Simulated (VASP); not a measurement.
# Settings for CsI: ionisation energy of a molecule

CsI, molecule in box, 2 atoms in the cell. RPBE; PAW potentials I, Cs_sv (PBE set). VASP 6.6.1.

Wanted: vertical ionisation energy within 0.03 eV.

Starting geometry: molecule relaxed first with the same functional.

POSCAR of the starting run:
```
CsI
1.0
   13.3600000000      0.0000000000      0.0000000000
    0.0000000000     13.3600000000      0.0000000000
    0.0000000000      0.0000000000     13.3600000000
I Cs
1 1
Direct
    0.4999999804      0.4999999989      0.3742117364
    0.5000000196      0.5000000011      0.6257882636
```

The series start from vacuum between images (Å): 10; correction: IDIPOL 4 with LDIPOL; Cutoff ENCUT (eV): 290; PREC: Accurate; program: vasp_gam. Each series keeps the choices made before it, and each single choice may use up half of a tolerance. Times cover all steps of a run.

## Vacuum between images (Å)

| Vacuum between images (Å) | Vertical ionisation energy (eV) | Time (s) |
|---|---|---|
| 6 | 7.430 | 91 |
| 8 | 7.465 | 68 |
| 10 | 7.466 | 385 |
| 16 (reference) | 7.463 | 284 |

Chosen: 8, the loosest value from which every tighter one stays within half of the tolerance.

## Correction

| Correction | Vertical ionisation energy (eV) | Time (s) |
|---|---|---|
| IDIPOL 4 with LDIPOL | 7.465 | 68 |
| IDIPOL 4 alone | 7.462 | 74 |
| LMONO | 7.317 | 76 |

Chosen: IDIPOL 4 with LDIPOL; no other choice that stays within half of the tolerance saves 30 % of the time.

## Cutoff ENCUT (eV)

| Cutoff ENCUT (eV) | Vertical ionisation energy (eV) |
|---|---|
| 220 | 7.466 |
| 250 | 7.465 |
| 290 | 7.465 |
| 400 (reference) | 7.464 |

Chosen: 220.

## PREC

| PREC | Vertical ionisation energy (eV) | Time (s) |
|---|---|---|
| Accurate | 7.466 | 57 |
| Normal | 7.466 | 47 |

Chosen: Accurate.

## Program

| Program | Vertical ionisation energy (eV) | Time (s) |
|---|---|---|
| vasp_gam | 7.466 | 57 |
| vasp_std | 7.465 | 73 |

Chosen: vasp_gam.

## All choices together

| Input | Vertical ionisation energy (eV) | Time (s) |
|---|---|---|
| no correction for the charge (naive) | 5.845 | 117 |
| chosen settings | 7.466 | 57 |
| reference settings throughout | 7.463 | 1409 |

The tolerance is met.

## The input

INCAR.step1:
```
PREC = Accurate
ENCUT = 220
EDIFF = 1E-6
ISMEAR = 0
SIGMA = 0.01
LREAL = False
LASPH = True
ALGO = All
NELM = 120
LWAVE = False
LCHARG = False
GGA = RP
ISYM = 0
ISEARCH = 1
IDIPOL = 4
DIPOL = 0.5 0.5 0.5
LDIPOL = True
```

INCAR.step2, as INCAR.step1 but for:
```
- NELM = 120
+ NELM = 200
+ ISPIN = 2
+ MAGMOM = 0.50 0.50
+ NUPDOWN = 1
+ NELECT = 15.0
```

KPOINTS:
```
Automatic mesh
0
Gamma
  1 1 1
  0 0 0
```

POSCAR:
```
CsI
1.0
   11.3600000000      0.0000000000      0.0000000000
    0.0000000000     11.3600000000      0.0000000000
    0.0000000000      0.0000000000     11.3600000000
I Cs
1 1
Direct
    0.4999999769      0.4999999988      0.3520659153
    0.5000000231      0.5000000012      0.6479340847
```

Commands (each step's output is kept before the next begins):
```
cat potpaw_PBE.64/I/POTCAR potpaw_PBE.64/Cs_sv/POTCAR > POTCAR
cp INCAR.step1 INCAR
mpirun -np 4 vasp_gam > vasp.out
rm WAVECAR CHG
cp INCAR.step2 INCAR
mpirun -np 4 vasp_gam > vasp.out
```

The chosen input took VASP 6.6.1 57 s on 4 cores (Intel Xeon Platinum 8259CL @ 2.50GHz (Skylake/Cascade Lake)), a shared host.

## An input that fails: cation without spin

It runs to its end, but against the unchanged starting input it is off by 0.269 eV in the vertical ionisation energy.

Changes against the starting input:
```
(step 2)
- ISPIN = 2
- MAGMOM = 0.50 0.50
- NUPDOWN = 1
```
